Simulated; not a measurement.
Polymorphs of Si2I

All numbers below come from an electronic-structure code, DFT PBE, scalar-relativistic, plane waves, PAW. Settings: cutoff 420 eV, Γ-centred meshes spaced at most about 0.3 Å⁻¹, and about 0.25 Å⁻¹ or finer for metals (2π included), Gaussian smearing. No spin polarisation.

Formation energies are uncorrected and refer to the elements' standard structures at the same level.

These are static total energies at zero pressure. Only the structures computed here compete, so a lower one can exist. Weakly bound directions are ill-defined at this level, which has no dispersion term (P4/nmm, P6/mmm, Pnnm), and this can change margins and order among such cells. These runs have no spin–orbit coupling, which can matter for I. In P-3m1, P6/mmm, P4/mmm an odd number of electrons in the primitive cell allows no gap without spin; a larger cell or a magnetic state could open one. The reference form of I is held partly by dispersion forces, which this level lacks.

Invented guesses were relaxed alike, and ends that match in structure were merged. ΔE counts from the first row. Coordination counts I atoms around Si (those within 1.25 times the shortest such distance or 1.15 times the sum of covalent radii, 1.27 where that leaves under three; a plus sign parts nearer from farther groups; the shortest distance is added where it exceeds 1.18 times the sum of covalent radii; a slash parts the counts of unlike sites). The ends were matched against large subsets of the Crystallography Open Database and the Materials Project, so a missing match doesn't prove that a structure is unreported.

```csv
#,reached from,type and space group,atoms,Å³/atom,coordination,ΔE (meV/atom),gap on mesh (eV),in databases
1,Ta2Se type (P4/nmm),P4/nmm (No. 129),6,25.6,Si 1/4 from 3.9 Å,0,0.00,no match
2,ZrS2 type (P-3m1),P-3m1 (No. 164),3,23.8,Si 3+3 from 3.2 Å,42,0.00,no match
3,HoMg2 type (P6/mmm),"AlB2, P6/mmm (No. 191)",3,24.7,Si 6 from 3.5 Å,117,0.00,no match
4,"Cr2B type (I4/mcm), changed on relaxing",P4/mmm (No. 123),3,23.8,Si 4 from 3.3 Å,232,0.00,no match
5,MgGa2 type (P-62m),P-62m (No. 189),6,24.4,Si 4 from 3.2 Å/6 from 3.9 Å,254,0.00,no match
6,CeRh2 type (Fd-3m),Fd-3m (No. 227),6,21.3,Si 6 from 3.3 Å,503,0.00,no match
7,anti-CaCl2 type (Pnnm),Pnnm (No. 58),6,28.2,Si 2,663,0.00,no match
8,Gd2Tl type (P6_3/mmc),P6_3/mmc (No. 194),6,23.5,Si 2+3/6 from 3.4 Å,727,0.00,no match
```

The lowest: Space group P4/nmm (No. 129), tetragonal, a = 3.623 Å, c = 11.687 Å. Si on its first site has 5 Si at 2.49–2.59 Å; around Si on its second site lie 5 Si at 2.49–2.59 Å and 1 I at 2.56 Å; I is surrounded by 1 Si at 2.56 Å. Its energy over the elements is +0.31 eV/atom. The separate elements lie lower, so it is unstable against them. An observed structure of this formula, if there is one, may be missing.

```cif
data_structure
_symmetry_space_group_name_H-M 'P4/nmm:1'
_symmetry_Int_Tables_number 129
_cell_length_a 3.6232
_cell_length_b 3.6232
_cell_length_c 11.6872
_cell_angle_alpha 90.000
_cell_angle_beta 90.000
_cell_angle_gamma 90.000
_cell_volume 153.42
loop_
_atom_site_label
_atom_site_type_symbol
_atom_site_symmetry_multiplicity
_atom_site_Wyckoff_symbol
_atom_site_fract_x
_atom_site_fract_y
_atom_site_fract_z
_atom_site_occupancy
Si1 Si 2 c 0.50000 0.00000 0.90883 1
Si2 Si 2 c 0.50000 0.00000 0.12209 1
I1 I 2 c 0.50000 0.00000 0.34117 1
```

The second: Space group P-3m1 (No. 164), trigonal, a = 3.935 Å, c = 5.332 Å. Around Si lie 3 Si at 2.39 Å and 3 I at 3.23 Å; I has 6 Si at 3.23 Å. Counting I atoms around Si, the first has Si 1/4 from 3.9 Å and the second has Si 3+3 from 3.2 Å. The first and the second both hold Si–Si nets. Cells relaxed within their symmetry can be saddle points.

```
Si I
1.0
     3.93499    0.00000    0.00000
    -1.96750    3.40780    0.00000
     0.00000    0.00000    5.33195
Si I
2 1
Direct
  0.33333 0.66667 0.43100
  0.66667 0.33333 0.56900
  0.00000 0.00000 0.00000
```

Some types were kept out of the candidates beforehand, so the set may lack a known form.
